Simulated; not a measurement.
Theory: DFT PBE, scalar-relativistic, plane waves, PAW. All cells share a 420 eV cutoff and Γ-centred k meshes spaced at most about 0.3 Å⁻¹ (about 0.25 or finer for metals, 2π included). No spin polarisation.

Each guess is relaxed in cell and atoms at zero pressure, on a coarse mesh first where it starts far from rest and then on a converged one. The steps can't lower the symmetry of the start, but it can rise. Energies are static (0 K, no zero-point motion).

Two unrelaxed guesses for Hf3Si2:

A.

Space group Pmmm (No. 47). a = 4.026 Å, b = 4.953 Å, c = 5.971 Å, α = 90.00°, β = 90.00°, γ = 90.00°
| atom | site | symmetry | x | y | z |
| --- | --- | --- | --- | --- | --- |
| Hf | 1c | mmm | 0.0000 | 0.0000 | 0.5000 |
| Hf | 1b | mmm | 0.5000 | 0.0000 | 0.0000 |
| Hf | 1a | mmm | 0.0000 | 0.0000 | 0.0000 |
| Si | 1h | mmm | 0.5000 | 0.5000 | 0.5000 |
| Si | 1d | mmm | 0.5000 | 0.0000 | 0.5000 |

B.

Space group P4mm (No. 99). a = 3.861 Å, b = 3.861 Å, c = 5.941 Å, α = 90.00°, β = 90.00°, γ = 90.00°
| atom | site | symmetry | x | y | z |
| --- | --- | --- | --- | --- | --- |
| Hf | 1a | 4mm | 0.0000 | 0.0000 | 0.5193 |
| Hf | 2c | 2mm. | 0.5000 | 0.0000 | 0.1054 |
| Si | 2c | 2mm. | 0.5000 | 0.0000 | 0.6506 |

Question: Which guess leads to the lower structure, and by how much?

Answer: B ends lower, by 0.69 eV/atom. A: Pmmm at 23.8 Å³/atom → P4/mmm at 26.2 Å³/atom; B: P4mm at 17.7 Å³/atom → P4mm at 22.0 Å³/atom. Counting Si atoms around Hf (those within 1.25 times the shortest such distance or 1.15 times the sum of covalent radii, 1.27 where that leaves under three; a plus sign parts nearer from farther groups; the shortest distance is added where it exceeds 1.18 times the sum of covalent radii; a slash parts the counts of unlike sites), the end of A has Hf 2+4/4+8 from 3.8 Å and the end of B has Hf 1/4. The end of A holds Si–Si chains (shortest 2.24 Å); in the end of B the shortest Si–Si distance is 2.76 Å, near bonding range too. End of A. Conventional cell: a = 5.414 Å, c = 4.474 Å. Hf on a site of symmetry mmm is surrounded by 2 Hf at 2.71 Å, 2 Si at 2.71 Å and 4 Si at 3.51 Å; Hf on a site of symmetry 4/mmm is surrounded by 4 Hf at 2.71 Å; Si on its first site is surrounded by 2 Si at 2.24 Å; 1 more site not described. End of B. Conventional cell: a = 3.907 Å, c = 7.196 Å. Hf on a site of symmetry 4mm is surrounded by 4 Si at 2.78 Å and 4 Hf at 3.17 Å; Hf on a site of symmetry 2mm has 1 Si at 2.72 Å, 4 Hf at 2.76 Å and 2 Hf at 3.17 Å; Si is surrounded by 3 Hf at 2.72–2.78 Å and 4 Si at 2.76 Å.

Ends held by symmetry can be saddle points. Neither end is the lowest form computed: that has space group P4/mbm (No. 127), is reached from a Materials Project cell and lies 1.33 eV/atom below the better end. Even the lowest of the cells shown lies +0.53 eV/atom against the elements. These runs have no spin–orbit coupling, which can matter for Hf. Some candidate types were left out of the draw beforehand, so a known form may be missing.
